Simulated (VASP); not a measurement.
# CoPt₂O₂: convergence, core levels, initial state

CoPt₂O₂, slab, 5 atoms in the cell. PBE, core levels, initial state; PAW potentials Pt, O, Co (PBE set). VASP 6.6.1.

Wanted: core level below the reference within 0.02 eV.

POSCAR:
```
CoPt2O2
1.0
    2.8245398345      0.0000000000      0.0000000000
   -1.4122699173      2.4461232507      0.0000000000
    0.0000000000      0.0000000000     20.9393891094
Pt O Co
2 2 1
Direct
    0.6666666667      0.3333333333      0.3581766383
    0.3333333333      0.6666666667      0.6418233617
    0.6666666667      0.3333333333      0.4536895923
    0.3333333333      0.6666666667      0.5463104077
    0.0000000000      0.0000000000      0.5000000000
```

The series start from ENCUT (eV): 600; k mesh: 22 × 22 × 1; EDIFF (eV): 1e-7; PREC: Accurate. Each series keeps the choices made before it, and each single choice may use up half of a tolerance.

## ENCUT (eV)

| ENCUT (eV) | Core level below the reference, largest deviation (eV) | SCF iterations | Time (s) |
|---|---|---|---|
| 400 | 0.185 | 45 | 283 |
| 500 | 0.021 | 43 | 442 |
| 600 | 0.009 | 40 | 591 |
| 700 | 0.004 | 42 | 614 |
| 800 | 0.004 | 42 | 940 |
| 1000 (reference) | 0.000 | 42 | 1343 |

Chosen: 600, the loosest value from which every tighter one stays within half of the tolerance.

## k mesh

| k mesh | Core level below the reference, largest deviation (eV) | SCF iterations | Time (s) |
|---|---|---|---|
| 10 × 10 × 1 | 0.024 | 39 | 185 |
| 13 × 13 × 1 | 0.022 | 41 | 262 |
| 16 × 16 × 1 | 0.021 | 41 | 340 |
| 19 × 19 × 1 | 0.024 | 38 | 396 |
| 22 × 22 × 1 | 0.036 | 40 | 591 |
| 26 × 26 × 1 | 0.005 | 41 | 594 |
| 31 × 31 × 1 (reference) | 0.000 | 40 | 692 |

Chosen: 26 × 26 × 1.

## All choices together

| Input | Core level below the reference, largest deviation (eV) | Time (s) |
|---|---|---|
| defaults, on a 19 × 19 × 1 mesh (naive) | 0.230 | 77 |
| chosen settings | 0.009 | 594 |
| reference settings throughout | 0.000 | 1952 |

The chosen settings stay within the tolerance of the reference run, but the reference itself isn't shown to be converged in: EDIFF (eV).

Values of the reference run: Core level below the reference: 66.85, 66.85, 507.6, 507.6, 763.5 eV below the Fermi level.

## The input

INCAR:
```
SYSTEM = CoPt2O2
  GGA = PE
  PREC = Accurate
  ENCUT = 600
  EDIFF = 1E-7
  LREAL = .False.
  LASPH = .True.
  ALGO = Normal
  NELM = 120
  LWAVE = .False.
  LCHARG = .False.
  ISMEAR = 0
  SIGMA = 0.02
  ISPIN = 2
  MAGMOM = 0 0 0 0 2
  LORBIT = 11
  LMAXMIX = 4
  ICORELEVEL = 1
  KPAR = 4
```

KPOINTS:
```
Automatic mesh
0
Gamma
  26 26 1
  0 0 0
```

Commands:
```
cat potpaw_PBE.64/Pt/POTCAR potpaw_PBE.64/O/POTCAR potpaw_PBE.64/Co/POTCAR > POTCAR
mpirun -np 4 vasp_std > vasp.out
```

Limits: Levels are depths of Pt 4f, O 1s, Co 2p below the Fermi level.

The chosen input took VASP 6.6.1 594 s on 4 cores (Intel Xeon Platinum 8259CL @ 2.50GHz (Skylake/Cascade Lake)), a shared host.
